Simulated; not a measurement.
## Structure optimisation: chromium, beta-Sn type

Method: DFT, BLYP, plane waves (420 eV) with PAW, scalar-relativistic. The PAW files were generated under PBE, with cores re-solved for the functional.

k-point mesh 14×14×10, Fermi-Dirac smearing 0.05 eV, starting moments 1.50, -1.50 μB. Cell and atoms relax.

Starting structure:

```yaml
crystal:
  lattice:
    - [-2.2592229202, 2.2592229202, 1.2335357144]
    - [2.2592229202, -2.2592229202, 1.2335357144]
    - [2.2592229202, 2.2592229202, -1.2335357144]
  atoms:
    - { symbol: Cr, position: [0.0, 0.0, 0.0], spin: 1.5 }
    - { symbol: Cr, position: [0.75, 0.25, 0.5], spin: -1.5 }
hamiltonian:
  xc: blyp
  pseudopotentials:
    kind: paw
    paw:
      Cr: "pseudopotentials/Cr.paw"
basis:
  ecutwfc: 420
  fft_grid_basis: typed
kpoints:
  mp_grid: { grid: [14, 14, 10], shift: [0, 0, 0] }
magnetization:
  spin_polarized: true
scf:
  occupations: { method: fermi_dirac, width: 0.05 }
relax:
  max_steps: 60
  f_tol: 0.01
  cell: {}
```

Problem. What cell does the relaxation end in?

Solution. Fddd with a = 2.411 Å, b = 4.990 Å, c = 8.084 Å; 12.16 Å³ per atom against 12.59 at the start (-3.4 %).

The cell has left the beta-Sn structure type; it ends in Fddd.

Problem. How much energy does the relaxation gain?

Solution. 445.5 meV per atom.

The k-point mesh keeps fewer symmetry operations than the starting structure has, so the cell can leave it.

Problem. Which magnetic state does it end in?

Solution. non-magnetic.

Cost: the BLYP relaxation behind this (2 atoms in its input) took 5.3 min of wall time on 2 threads (processor not recorded). The program was a development build.
